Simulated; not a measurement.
# SrRh2 (MgCu2 type): from the first guess to the electronic structure, part 2 of 2

What volume does SrRh2 (MgCu2 type) take, and is it a metal or an insulator at this level? The pressure is brought towards zero step by step, and the electronic structure follows.

DFT PBE, scalar-relativistic, plane waves, PAW. The steps go on from the part before.

### Step 6. A single point with the electronic structure

input.yaml reads:

```yaml
crystal:
  lattice:
    - [0.0, 3.876046216, 3.876046216]
    - [3.876046216, 0.0, 3.876046216]
    - [3.876046216, 3.876046216, 0.0]
  atoms:
    - { symbol: Sr, position: [0.75, 0.75, 0.75] }
    - { symbol: Sr, position: [0.5, 0.5, 0.5] }
    - { symbol: Rh, position: [0.125, 0.125, 0.125] }
    - { symbol: Rh, position: [0.625, 0.125, 0.125] }
    - { symbol: Rh, position: [0.125, 0.625, 0.125] }
    - { symbol: Rh, position: [0.125, 0.125, 0.625] }
basis:
  ecutwfc: 420
  ecutrho_ratio: 4
kpoints:
  mp_grid: { grid: [6, 6, 6] }
  band_path:
    path:
      - [[0.0, 0.0, 0.0], [0.5, 0.0, 0.5], [0.625, 0.25, 0.625]]
      - [[0.375, 0.375, 0.75], [0.0, 0.0, 0.0], [0.5, 0.5, 0.5], [0.5, 0.25, 0.75], [0.5, 0.0, 0.5]]
    npoints: 14
hamiltonian:
  xc: pbe
scf:
  occupations: { method: gaussian, width: 0.05 }
  n_extra_bands: 30
output:
  forces: true
  stress: true
  eigenvalues: true
  populations: true
  dos: { projected: true, de: 0.02, nscf_kmesh: { grid: [9, 9, 9] } }
  bader: true
  write_density: true
  write_potential: true
  elf: true
  volumetric_format: npy
```

Launch:

```console
$ dft run input.yaml --threads 4 --pin off --max-ram 7168MiB --backend cpu --events-out ev --progress --plain --runs-dir out
```

Log:

```text
Warning: RAYON_NUM_THREADS=4 ignored (pool sized by the plan → 4); use --threads N
scf.n_extra_bands = 30 over 44 filled bands (N_el = 88.0): the run solves 74 bands
Engine: dft, x86_64-unknown-linux-gnu
Pseudopotentials: kind: paw
Pseudopotential: Sr, paw, valence charge 10, recommended cutoff 420 eV (normal), Sr.paw
Pseudopotential: Rh, paw, valence charge 17, recommended cutoff 420 eV (normal), Rh.paw
Functional definition: PBE
  parameter kappa = 0.804
  parameter beta = 0.06672455060314922
  exchange = pbe_x(kappa = kappa, mu = beta*pi^2/3)
  correlation = pbe_c(beta = beta)
Crystal: 6 atoms, lattice volume = 116.465 Å³
Basis set: ecut = 420 eV, 2229 PW (Γ), exchange–correlation on 80×80×80 points (8 copies of the dense FFT grid, shifted against one another)
Bands: 74, of which v1, the nominal top of the filled ones, is band 44 counted from 1 (43 counted from 0)
Symmetry: 48 space group operations
Space group: Fd-3m (ITA 227), of the structure as read, at distance tolerance 4.9e-5 Å
k-points: 16 of 216
Non-local potential: Sr, projectors of the file, l = 0: 3, l = 1: 2, l = 2: 2
Non-local potential: Rh, projectors of the file, l = 0: 3, l = 1: 2, l = 2: 2, l = 3: 1
PAW form: soft (Blöchl's): semilocal exchange-correlation on the pseudo side does not see the compensation charge
PAW one-centre angular grid: Sr, 110 points (default); XC on 64 Gauss nodes
PAW one-centre angular grid: Rh, 590 points (default); XC on 64 Gauss nodes
Initial density: superposition of atomic densities (neutral atoms: chi_scale 0, normalization atom), corrected by the library's trained network
Initial wavefunctions: pseudopotential atomic-orbital guess
Functional: x = pbe(κ = 0.804, μ = 0.2195149727645171), c = pbe(β = 0.06672455060314922)
SCF iter   1: F=—  HF=-32701.400259 eV  |F-HF|=—  |Δ(HF+E_count)|=         —  Δρ=1.13e-2  dr2=1.12e-1  ethr=1.77e-3  ⟨swp⟩=6.4  Hψ=5419  notcnv=0  defer=268
preconditioner: auto → Kerker (q_TF=auto, 2.604 Å⁻¹)  [metal: Δε(μ)=0.021 eV  Ē_g=14.118 eV  σ=0.050 eV  W_gap=0.23  n_scr=26 (ndim 8)  ℏωp=24.8 eV  f_vac=0.000  D(μ)=13.62/eV (n_scr^D=180)]
SCF iter   2: F=—  HF=-32701.397828 eV  |F-HF|=—  |Δ(HF+E_count)|=   2.43e-3  Δρ=4.56e-3  dr2=9.11e-3  ethr=1.27e-4  ⟨swp⟩=2.0  Hψ=1560  notcnv=0  defer=318
SCF iter   3: F=—  HF=-32701.397460 eV  |F-HF|=—  |Δ(HF+E_count)|=   3.68e-4  Δρ=1.26e-3  dr2=9.31e-4  ethr=1.04e-5  ⟨swp⟩=1.8  Hψ=912  notcnv=0  defer=318
SCF iter   4: F=—  HF=-32701.397481 eV  |F-HF|=—  |Δ(HF+E_count)|=   2.15e-5  Δρ=2.06e-4  dr2=1.53e-5  ethr=1.06e-6  ⟨swp⟩=2.2  Hψ=1112  notcnv=0  defer=318
SCF iter   5: F=—  HF=-32701.397483 eV  |F-HF|=—  |Δ(HF+E_count)|=   1.92e-6  Δρ=4.06e-5  dr2=2.26e-6  ethr=1.74e-8  ⟨swp⟩=2.1  Hψ=1524  notcnv=0  defer=318
SCF iter   6: F=—  HF=-32701.397483 eV  |F-HF|=—  |Δ(HF+E_count)|=   1.50e-7  Δρ=7.23e-6  dr2=1.57e-7  ethr=2.57e-9  ⟨swp⟩=2.0  Hψ=1056  notcnv=0  defer=318
SCF iter   7: F=-32701.397483 eV  HF=-32701.397483 eV  |F-HF|=3.85e-8  |Δ(HF+E_count)|=   2.49e-8  Δρ=3.94e-6  dr2=4.46e-8  ethr=1.14e-10  ⟨swp⟩=17.0  Hψ=9169  notcnv=0
SCF 1 converged in 7 iterations: F = -32701.397483 eV  dr2 = 4.46e-8
NSCF: frozen V_eff on 86 k-points
NSCF: frozen V_eff on 35 k-points
SCF converged after 7 iterations
Free energy (F): -32701.397483 eV
Harris-Foulkes:  -32701.397483 eV  (|F-HF|=3.85e-8)
Internal energy: -32701.379643 eV  (E = F + TS)
E sigma→0 (E₀):  -32701.388563 eV
Entropy (-TS):   -0.017841 eV (-2.973 meV/atom)
Fermi energy:    14.810317 eV
--- Per-component energies (eV) ---
  E_band       = -817.483570
  E_kinetic    = 2788.158125
  E_local      = -10053.005911  (includes V_loc(G=0)·N_el)
  E_nonlocal   = 1831.129698
  E_hartree    = 3612.897885
  E_xc         = -1234.309094
  E_vxc        = -1438.228669  (∫ρ·V_xc dr)
  E_paw        = -19740.318366  (= ΣΔE_a)
  E_vpaw       = -1171.317415  (= ΣTr[D̂ρ^β])
  E_aug_tail   = 0.003539  (compensation charges beyond the density's cutoff)
  E_ewald      = -9905.935519
  E_smearing   = -0.017841  (= −TS)
  E_closure    = 0.000000  (closes the sum)
  Σ components = -32701.397483   (vs F -32701.397483, Δ=0.00e0)
--- Forces (eV/Å), atoms counted from 1 ---
  atom   1  Sr     0.00000000     0.00000000     0.00000000
  atom   2  Sr     0.00000000     0.00000000    -0.00000000
  atom   3  Rh     0.00000000     0.00000000    -0.00000000
  atom   4  Rh     0.00000000     0.00000000    -0.00000000
  atom   5  Rh     0.00000000    -0.00000000     0.00000000
  atom   6  Rh     0.00000000    -0.00000000     0.00000000
  max |Σ_I F_I| component: 6.36e-18 eV/Å
--- Stress (GPa, compression-positive) ---
        0.000603      -0.000000       0.000000
       -0.000000       0.000603      -0.000000
        0.000000      -0.000000       0.000603
  P = ⅓ Tr σ = 0.0006 GPa (0.006 kbar)
--- Band table (eV; the first three rows and the last of 16) ---
  k-point 0: bands = ["-62.8698", "-62.8103", "-62.8103", "-62.8103", "-31.2443", "-30.8900", "-30.8900", "-30.8900", "-30.7036", "-30.7036", "-30.5965", "-30.5965", "-30.5965", "-30.5273", "-30.5273", "-30.5273", "-19.3930", "-19.2014", "-1.7243", "-1.7243", "-1.7243", "-1.2319", "-1.2319", "-1.2319", "9.1701", "10.6924", "11.0850", "11.0850", "11.0850", "11.9468", "11.9468", "12.4707", "12.4707", "12.4707", "14.4475", "14.4475", "14.4475", "14.5218", "14.5218", "14.5218", "14.5937", "14.5937", "16.0875", "16.0875", "16.2914", "16.2914", "16.2914", "16.7007", "16.7007", "16.7007", "17.1490", "19.1119", "19.1119", "19.1119", "22.9685", "22.9685", "23.7023", "24.2084", "24.2084", "24.2084", "25.7027", "25.7027", "25.7027", "25.9932", "26.8286", "26.8286", "26.8286", "27.1514", "27.1514", "27.1514", "28.3440", "28.3440", "30.4894", "30.4894"]
  k-point 1: bands = ["-62.8669", "-62.8133", "-62.8103", "-62.8103", "-31.2231", "-30.8934", "-30.8825", "-30.8825", "-30.6986", "-30.6986", "-30.6158", "-30.5995", "-30.5995", "-30.5372", "-30.5372", "-30.5273", "-19.3831", "-19.2111", "-1.7362", "-1.7362", "-1.7208", "-1.2447", "-1.2173", "-1.2173", "9.4116", "10.8991", "11.1718", "11.2094", "11.2094", "12.0249", "12.0249", "12.3555", "12.5085", "12.5085", "14.1489", "14.2392", "14.2392", "14.3607", "14.3607", "14.5038", "14.5626", "14.5626", "15.4202", "15.4202", "15.9373", "16.2913", "16.6859", "16.6859", "16.7817", "17.3277", "17.3277", "18.9604", "18.9604", "19.7887", "22.6926", "22.6926", "23.9809", "24.0551", "24.2349", "24.2349", "24.9559", "25.1075", "25.1075", "26.5451", "26.6184", "26.6184", "27.4825", "27.9961", "27.9961", "28.2827", "28.9884", "28.9884", "30.3409", "30.6742"]
  k-point 2: bands = ["-62.8598", "-62.8204", "-62.8103", "-62.8103", "-31.1741", "-30.9041", "-30.8671", "-30.8671", "-30.6822", "-30.6822", "-30.6571", "-30.6129", "-30.6129", "-30.5564", "-30.5564", "-30.5272", "-19.3591", "-19.2344", "-1.7577", "-1.7577", "-1.7396", "-1.2404", "-1.1904", "-1.1904", "9.9548", "11.3179", "11.4672", "11.4672", "11.5457", "12.1782", "12.2835", "12.2835", "12.6846", "12.6846", "13.4484", "13.7283", "13.7283", "13.9111", "13.9111", "14.2559", "14.4683", "14.5156", "14.5156", "14.8286", "14.8286", "16.2911", "16.9631", "17.4428", "17.4428", "17.8769", "17.8769", "18.6877", "18.6877", "20.0275", "22.3773", "22.3773", "22.7862", "23.9477", "23.9477", "24.6573", "24.6573", "24.7512", "25.8970", "26.7979", "26.7979", "27.8613", "27.8613", "28.2055", "28.4055", "28.9022", "29.8852", "29.8852", "30.4214", "31.8611"]
  k-point 15: bands = ["-62.8401", "-62.8401", "-62.8103", "-62.8103", "-31.0361", "-31.0361", "-30.8237", "-30.8237", "-30.6859", "-30.6859", "-30.6466", "-30.6466", "-30.6004", "-30.6004", "-30.5601", "-30.5601", "-19.2964", "-19.2964", "-1.8445", "-1.8445", "-1.4841", "-1.4841", "-1.1090", "-1.1090", "11.2290", "11.2290", "11.9463", "11.9463", "12.1652", "12.1652", "12.4552", "12.4552", "12.8838", "12.8838", "13.0962", "13.0962", "13.3644", "13.3644", "13.5326", "13.5326", "14.0705", "14.0705", "14.3350", "14.3350", "14.9139", "14.9139", "16.4793", "16.4793", "18.5855", "18.5855", "18.9872", "18.9872", "20.0284", "20.0284", "21.4388", "21.4388", "21.8532", "21.8532", "24.2856", "24.2856", "25.2978", "25.2978", "26.8277", "26.8277", "27.5584", "27.5584", "28.9943", "28.9943", "29.5715", "29.5715", "31.0898", "31.0898", "31.8710", "31.8710"]
--- Löwdin populations: 6 sites ---
  site symbol       q [e]
     0     Sr      8.5275
     1     Sr      8.5275
     2     Rh     17.4826
     3     Rh     17.4826
     4     Rh     17.4826
     5     Rh     17.4826
  spilling = 0.011529 (of n_electrons = 88.000000)
--- Bader charges: 6 sites ---
  site symbol  charge [e]  shift [e]
     0     Sr      1.2335     0.0000
     1     Sr      1.2335     0.0000
     2     Rh     -0.6168     0.0000
     3     Rh     -0.6168     0.0000
     4     Rh     -0.6168     0.0000
     5     Rh     -0.6168     0.0000
  estimated error of the sums over rays = 1.8e-4 e
```

It took 11 s on 4 threads of Intel Xeon 6975P-C (Granite Rapids), shared host; peak memory 0.74 GiB.

Result: volume 19.411 Å³/atom, pressure 0.00 GPa, no gap.

Band energies at the corners of the path (eV from the Fermi level), the three nearest on each side:

| point | filled | empty |
| --- | --- | --- |
| Γ | -0.29 -0.22 -0.22 | 1.28 1.28 1.48 |
| X | -0.26 -0.19 -0.19 | 1.91 1.91 3.62 |
| U | -0.47 -0.46 -0.08 | 0.21 1.25 2.36 |
| K | -0.47 -0.46 -0.08 | 0.21 1.25 2.36 |
| L | -0.35 -0.06 -0.06 | 1.48 2.48 2.86 |
| W | -0.60 -0.60 -0.60 | 0.22 0.22 1.56 |

Bands that cross the Fermi level on the path (counted from 0), with the number of crossings: 42: 3, 43: 3, 44: 5, 45: 3.

States per cell in windows of 1 eV (zero at the Fermi level), total and by projection:

| from | to | total | Rh 4d | Rh 5s |
| --- | --- | --- | --- | --- |
| -7 | -6 | 0.00 | 0.00 | 0.00 |
| -6 | -5 | 0.20 | 0.07 | 0.09 |
| -5 | -4 | 1.39 | 0.75 | 0.55 |
| -4 | -3 | 5.34 | 4.24 | 0.78 |
| -3 | -2 | 11.08 | 9.60 | 0.70 |
| -2 | -1 | 10.02 | 8.51 | 0.86 |
| -1 | 0 | 11.31 | 10.04 | 0.77 |
| 0 | 1 | 3.90 | 3.36 | 0.27 |
| 1 | 2 | 2.78 | 1.28 | 0.39 |
| 2 | 3 | 2.82 | 0.45 | 0.24 |
| 3 | 4 | 5.39 | 0.78 | 0.79 |
| 4 | 5 | 3.71 | 0.29 | 0.31 |
| 5 | 6 | 2.00 | 0.09 | 0.03 |

The projection uses the shells of the potentials' files: it has no valence p orbitals on Rh, so such weight is missing from the shares.

Axes a, b and c in the maps are those of this run's conventional cell (a, b, c = 7.752, 7.752, 7.752 Å).

Density in a lattice plane of the grid's cell (edges 7.75 and 7.75 Å, at 0.125 of the third edge), which holds Rh.

Ten even steps from '0' (0.07 e/Å³) to '9' (13.50 e/Å³):
```
000000000000000000012320
000000000000000000027972
000000000000000000027972
000000000000000000002321
000000000000000000000000
000000000000012320000000
000000000000027972000000
000000000000027972000000
000000000000002321000000
000000000000000000000000
000000012320000000000000
000000027972000000000000
000000027972000000000000
000000002321000000000000
000000000000000000000000
012320000000000000000000
027972000000000000000000
027972000000000000000000
002321000000000000000000
000000000000000000000000
```
Columns run along the first of these edges and rows up along the second, over one cell in 24 and 20 even steps from the bottom left corner. Atoms in the plane (fractional): Rh at (0.12, 0.12), Rh at (0.63, 0.63), Rh at (0.38, 0.38), Rh at (0.88, 0.88).

ELF in the same plane.

Ten even steps from ' ' (0.03) to '@' (0.78):
```
::----::----::..    ::**##++..  ..----++%%%%##==
--::--::....          ......  ..::::--##@@@@@@##
--::::..  ......          ....::--::--##@@@@@@##
----..  ..++##**::    ..::----::----::==##%%%%++
----..  --##@@##--  ..::--------::::--::::------
::..    ::**##++..  ..----++%%%%##==::----::----
          ......  ..::::--##@@@@@@##--::--::....
....          ....::--::--##@@@@@@##--::::..  ..
##**::    ..::----::----::==##%%%%++----..  ..++
@@##--  ..----------::::--::::--------::..  --##
##++..  ..----++%%%%##==::----::----::..    ::**
....  ..::::--##@@@@@@##--::--::....          ..
  ....::--::--##@@@@@@##--::::..  ......        
::----::----::==##%%%%++----..  ..++##**::    ..
--------::::--::::----------..  --##@@##--  ..::
--++%%%%##==::----::----::..    ::**##++..  ..--
--##@@@@@@##--::--::....          ......  ..::::
--##@@@@@@##--::::..  ......          ....::--::
::==##%%%%++----..  ..++##**::    ..::----::----
--::::--------::..  --##@@##--  ..----------::::
```
Columns run along the first of these edges and rows up along the second, over one cell in 24 and 20 even steps from the bottom left corner. Atoms in the plane (fractional): Rh at (0.12, 0.12), Rh at (0.63, 0.63), Rh at (0.38, 0.38), Rh at (0.88, 0.88).

Both are smooth fields of the valence electrons: close to the nuclei they are not physical.

ELF in the plane through atom 1 (Sr) and two of its nearest Rh neighbours, 7.2 Å on a side, that atom in the middle and its first bond to the right.

Ten even steps from '0' (0.00) to '9' (0.86):
```
2000100123333322222233211
1000001233322332235654222
1244201233322332478886323
6999941123333332478986323
9866983123333332368875223
9612994012111122334332233
9978993000112111233232222
4789730003799962123323454
1111100028986897112346887
2211221039940498212358898
3333332117987897112246887
3333333212799962023223553
3322333310123211233332222
3322333310000012333233322
2233332101110013333223323
3223321148986212333333325
8632211599999611233333324
8853211895049830122222223
8753312897479830000011123
```
Atoms in the plane (Å from the middle): Sr (0.0, 0.0), Rh (2.0, 2.5), Rh (3.2, 0.0), Sr (-0.6, -3.3), Sr (-2.9, 1.7).

### Step 7. Summary of results

This closing draws on all 2 parts. Changes of volume or cell count from the first structure of part 1.

| quantity | value |
| --- | --- |
| space group | Fd-3m (No. 227) |
| conventional cell | a = 7.752 Å, b = 7.752 Å, c = 7.752 Å, α = 90.00°, β = 90.00°, γ = 90.00° |
| volume | 19.411 Å³/atom |
| pressure | 0.00 GPa |
| gap | none (metal) |
| states at the Fermi level | about 8.6 (mean within 0.5 eV; 13 at the level itself) per eV per cell |
| Bader charges | Sr +1.23; Rh -0.62 e |

What this shows: From the first run shown, the volume went from 19.18 to 19.41 Å³/atom (+1.2 %) in 3 runs, where the pressure is zero within 0.01 GPa. Bands cross the Fermi level, so it is a metal at this level; the largest share of the states at the Fermi level is Rh 4d (94 % of the projected weight). Sr gives up the most charge, +1.23 e by Bader's partition.
